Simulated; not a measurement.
## Ca3Sc: competing structures

These are results of an electronic-structure code, DFT PBE, scalar-relativistic, plane waves, PAW, not measurements. All cells share a 420 eV cutoff and Γ-centred k meshes spaced at most about 0.3 Å⁻¹ (about 0.25 or finer for metals, 2π included). No spin polarisation.

Formation energies are uncorrected and refer to the elements' standard structures at the same level.

Temperature and zero-point effects are left out. Only the structures computed here compete, so a lower one can exist. The k mesh leaves some 4 meV/atom of noise in the energy of each metallic cell.

Invented guesses were relaxed alike, and ends that match in structure were merged. ΔE counts from the first row. Coordination counts all near atoms (those within 1.25 times the shortest distance at each site; a plus sign parts nearer from farther groups). The ends were matched against large subsets of the Crystallography Open Database and the Materials Project, so a missing match doesn't prove that a structure is unreported.

```json
{"#": "1", "reached from": "Ni3Sn (D0_19) type (P6_3/mmc)", "type and space group": "Ni3Sn (D0_19), P6_3/mmc (No. 194)", "atoms": "8", "Å³/atom": "36.7", "coordination": "Ca 12, Sc 12", "ΔE (meV/atom)": "0", "gap on mesh (eV)": "0.00", "in databases": "no match"}
{"#": "2", "reached from": "BiF3 (D0_3) type (Fm-3m)", "type and space group": "BiF3 (D0_3), Fm-3m (No. 225)", "atoms": "4", "Å³/atom": "36.0", "coordination": "Ca 8+6, Sc 8+6", "ΔE (meV/atom)": "4", "gap on mesh (eV)": "0.00", "in databases": "no match"}
{"#": "3", "reached from": "Nd3Al type (Pm-3m)", "type and space group": "Cu3Au (L1_2), Pm-3m (No. 221)", "atoms": "4", "Å³/atom": "36.9", "coordination": "Ca 12, Sc 12", "ΔE (meV/atom)": "7", "gap on mesh (eV)": "0.00", "in databases": "no match"}
```

The first two are tied within the noise. The first: Space group P6_3/mmc (No. 194), hexagonal, a = 7.451 Å, c = 6.103 Å. Ca is surrounded by 8 Ca at 3.61–3.84 Å and 4 Sc at 3.70–3.73 Å; Sc is surrounded by 12 Ca at 3.70–3.73 Å. Its energy over the elements is +0.20 eV/atom. It can't be a ground state, since the elements alone are lower. An observed structure of this formula, if there is one, may be missing.

```cif
data_structure
_symmetry_space_group_name_H-M 'P6_3/mmc'
_symmetry_Int_Tables_number 194
_cell_length_a 7.4511
_cell_length_b 7.4511
_cell_length_c 6.1034
_cell_angle_alpha 90.000
_cell_angle_beta 90.000
_cell_angle_gamma 120.000
_cell_volume 293.45
loop_
_atom_site_label
_atom_site_type_symbol
_atom_site_symmetry_multiplicity
_atom_site_Wyckoff_symbol
_atom_site_fract_x
_atom_site_fract_y
_atom_site_fract_z
_atom_site_occupancy
Ca1 Ca 6 h 0.82817 0.65634 0.25000 1
Sc1 Sc 2 c 0.33333 0.66667 0.25000 1
```

The second: Space group Fm-3m (No. 225), cubic, a = 8.321 Å. Ca on a site of symmetry m-3m is surrounded by 8 Ca at 3.60 Å and 6 Sc at 4.16 Å; Ca on a site of symmetry -43m has 4 Ca at 3.60 Å, 4 Sc at 3.60 Å and 6 Ca at 4.16 Å; Sc has 8 Ca at 3.60 Å and 6 Ca at 4.16 Å. Counting all near atoms, the first has Ca 12, Sc 12 and the second has Ca 8+6, Sc 8+6. Cells relaxed within their symmetry can be saddle points.

```xyz
4
Lattice="0.0000 4.1606 4.1606 4.1606 0.0000 4.1606 4.1606 4.1606 0.0000" Properties=species:S:1:pos:R:3 pbc="T T T"
Ca    4.1606    4.1606    4.1606
Ca    2.0803    2.0803    2.0803
Ca    6.2409    6.2409    6.2409
Sc    0.0000    0.0000    0.0000
```
